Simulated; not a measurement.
**Two states of CoCl2**

```yaml
crystal:
  lattice:
    - [5.78787, 0.00000, 0.00000]
    - [0.00000, 5.78787, 0.00000]
    - [0.00000, 0.00000, 3.80466]
  atoms:
    - { symbol: Co, position: [0.00000, 0.00000, 0.00000] }
    - { symbol: Co, position: [0.50000, 0.50000, 0.50000] }
    - { symbol: Cl, position: [0.30400, 0.30400, 0.00000] }
    - { symbol: Cl, position: [0.69600, 0.69600, 0.00000] }
    - { symbol: Cl, position: [0.80400, 0.19600, 0.50000] }
    - { symbol: Cl, position: [0.19600, 0.80400, 0.50000] }
```

Method: PBE; PAW, plane waves to 420 eV, 4×4×6 Γ-centred mesh, fermi-dirac occupations (width 0.1 eV), atoms fixed.

State A: Co1 up, Co2 up (collinear spin). State B: Co1 up, Co2 down (collinear spin).

**Question.** Which state is lower, and how do they differ?

**Answer.** State B is lower by 16.7 meV an atom at zero smearing.

```tsv
state	free energy (meV/atom)	largest moment in a small sphere (μB)	net moment (μB/cell)	gap on mesh (eV)	pressure (GPa)	largest force (eV/Å)
A	16.8	2.53	5.98	0.07 (under the smearing)	-3.1	0.07
B	0.0	2.44	0.00	0.31	-3.4	0.09
```

Origin: a known structure type with other elements, at an estimated volume, so it need not be a known compound. Caveats: gaps of Fe, Co and Ni magnets come out low on these datasets; semilocal functionals often miss the gap of such magnets.

Run times: of two timed runs behind this (inputs of 6 atoms), the shorter needed 58 s of wall time and the longer 78 s, on one thread (processor not recorded). The program was a development build.
